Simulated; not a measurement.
Theory: DFT PBE, scalar-relativistic, plane waves, PAW. Settings: cutoff 420 eV, Γ-centred meshes spaced at most about 0.3 Å⁻¹, and about 0.25 Å⁻¹ or finer for metals (2π included), Gaussian smearing. No spin polarisation.

All energies are static (0 K, no zero-point motion).

Two forms of Nb₅N were relaxed alike.

A.

```cif
data_structure
_symmetry_space_group_name_H-M 'P-3m1'
_symmetry_Int_Tables_number 164
_cell_length_a 3.1357
_cell_length_b 3.1357
_cell_length_c 11.4385
_cell_angle_alpha 90.000
_cell_angle_beta 90.000
_cell_angle_gamma 120.000
_cell_volume 97.40
loop_
_atom_site_label
_atom_site_type_symbol
_atom_site_symmetry_multiplicity
_atom_site_Wyckoff_symbol
_atom_site_fract_x
_atom_site_fract_y
_atom_site_fract_z
_atom_site_occupancy
Nb1 Nb 2 d 0.33333 0.66667 0.10602 1
Nb2 Nb 2 d 0.66667 0.33333 0.31358 1
Nb3 Nb 1 b 0.00000 0.00000 0.50000 1
N1 N 1 a 0.00000 0.00000 0.00000 1
```

B.

```cif
data_structure
_symmetry_space_group_name_H-M 'P4/nmm:1'
_symmetry_Int_Tables_number 129
_cell_length_a 3.2252
_cell_length_b 3.2252
_cell_length_c 18.1061
_cell_angle_alpha 90.000
_cell_angle_beta 90.000
_cell_angle_gamma 90.000
_cell_volume 188.34
loop_
_atom_site_label
_atom_site_type_symbol
_atom_site_symmetry_multiplicity
_atom_site_Wyckoff_symbol
_atom_site_fract_x
_atom_site_fract_y
_atom_site_fract_z
_atom_site_occupancy
Nb1 Nb 2 c 0.00000 0.50000 0.17427 1
Nb2 Nb 2 c 0.00000 0.50000 0.93310 1
Nb3 Nb 2 c 0.00000 0.50000 0.73475 1
Nb4 Nb 2 c 0.00000 0.50000 0.35811 1
Nb5 Nb 2 c 0.00000 0.50000 0.54633 1
N1 N 2 c 0.00000 0.50000 0.05457 1
```

**Question.** Which would you expect to be lower, and how large is the difference?

**Answer.** B is lower, by 85 meV/atom. A has space group P-3m1 (No. 164), 16.2 Å³/atom and no gap on its mesh; B has space group P4/nmm (No. 129), 15.7 Å³/atom and no gap. The denser one is the lower, and pressure would at first widen the difference. In A, Nb on a site of symmetry 3m is surrounded by 3 N at 2.18 Å and 12 Nb at 2.99–3.14 Å; Nb on a second site of symmetry 3m is surrounded by 3 Nb at 2.80 Å and 9 Nb at 2.99–3.14 Å; N has 6 Nb at 2.18 Å; 1 more site not described. In B, around Nb on its first site lie 1 N at 2.17 Å, 4 Nb at 2.81 Å, 4 Nb at 3.00 Å and 5 Nb at 3.23–3.33 Å; Nb on its second site has 5 N at 2.20–2.29 Å, 4 Nb at 3.00 Å, 8 Nb at 3.23–3.33 Å and 1 Nb at 3.59 Å; N has 6 Nb at 2.17–2.29 Å; 3 more sites not described. Both come from invented guesses. The lowest form computed isn't among them: it has space group I4/mmm (No. 139), 16.0 Å³/atom and lies 46 meV/atom below the best shown.

Cells relaxed within their symmetry can be saddle points. Some types were kept out of the candidates beforehand, so the set may lack a known form.
